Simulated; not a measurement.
Theory: DFT PBE, scalar-relativistic, plane waves, PAW. Cutoff 420 eV, Γ-centred meshes of about 0.25 Å⁻¹ or finer for metals and 0.3 Å⁻¹ for insulators (2π included), Gaussian smearing. No spin polarisation.

All energies are static (0 K, no zero-point motion).

Two relaxed structures of HfB3N:

1.

```cif
data_structure
_symmetry_space_group_name_H-M 'Amm2'
_symmetry_Int_Tables_number 38
_cell_length_a 2.9864
_cell_length_b 3.5797
_cell_length_c 9.9900
_cell_angle_alpha 90.000
_cell_angle_beta 90.000
_cell_angle_gamma 90.000
_cell_volume 106.80
loop_
_atom_site_label
_atom_site_type_symbol
_atom_site_symmetry_multiplicity
_atom_site_Wyckoff_symbol
_atom_site_fract_x
_atom_site_fract_y
_atom_site_fract_z
_atom_site_occupancy
Hf1 Hf 2 a 0.00000 0.50000 0.40230 1
B1 B 2 b 0.50000 0.00000 0.47831 1
B2 B 4 e 0.50000 0.75916 0.12200 1
N1 N 2 b 0.50000 0.50000 0.23728 1
```

2.

```cif
data_structure
_symmetry_space_group_name_H-M 'P3m1'
_symmetry_Int_Tables_number 156
_cell_length_a 3.4095
_cell_length_b 3.4095
_cell_length_c 6.0810
_cell_angle_alpha 90.000
_cell_angle_beta 90.000
_cell_angle_gamma 120.000
_cell_volume 61.22
loop_
_atom_site_label
_atom_site_type_symbol
_atom_site_symmetry_multiplicity
_atom_site_Wyckoff_symbol
_atom_site_fract_x
_atom_site_fract_y
_atom_site_fract_z
_atom_site_occupancy
Hf1 Hf 1 a 0.00000 0.00000 0.99472 1
B1 B 3 d 0.50208 0.49792 0.32647 1
N1 N 1 b 0.33333 0.66667 0.88587 1
```

Question: Which would you expect to be lower, and how large is the difference?

Answer: Cell 1 is lower, by 32 meV/atom. Cell 1 has space group Amm2 (No. 38), 10.7 Å³/atom and no gap on its mesh; cell 2 has space group P3m1 (No. 156), 12.2 Å³/atom and no gap. Counting B or N atoms around Hf (for each partner element, those within 1.25 times its shortest distance or 1.15 times the sum of covalent radii, where it is the nearest in units of that sum or under 1.3; a plus sign parts groups by distance over the sum of covalent radii), cell 1 has Hf 6+4 and cell 2 has Hf 3+6. Cell 1 holds B–B chains (shortest 1.71 Å); cell 2 holds B–B nets (shortest 1.68 Å). Both come from trial cells of a structure search, whose lowest cell (C2/m, 9.8 Å³/atom) lies 113 meV/atom below the lower of the two.

No dispersion correction is applied, so the spacing and binding between layers, chains or molecules are poorly described (P3m1), and this can change margins and order among such cells. These runs have no spin–orbit coupling, which can matter for Hf. Cells relaxed within their symmetry can be saddle points. Some structure types and database cells were kept out of the candidates from the start, so a known form may be missing.

Run times: 3 of the runs behind this (PBE cell relaxation; inputs of 5 to 10 atoms) needed 1.7 to 6.4 min of wall time each, on one thread of Arm Neoverse V2. Launch command: `dft run input.yaml --threads 1 --pin off --max-ram 2560MiB --backend cpu --events-out ev --progress --plain --runs-dir out`. The hosts were shared, so the times are rough. The program was a development build.
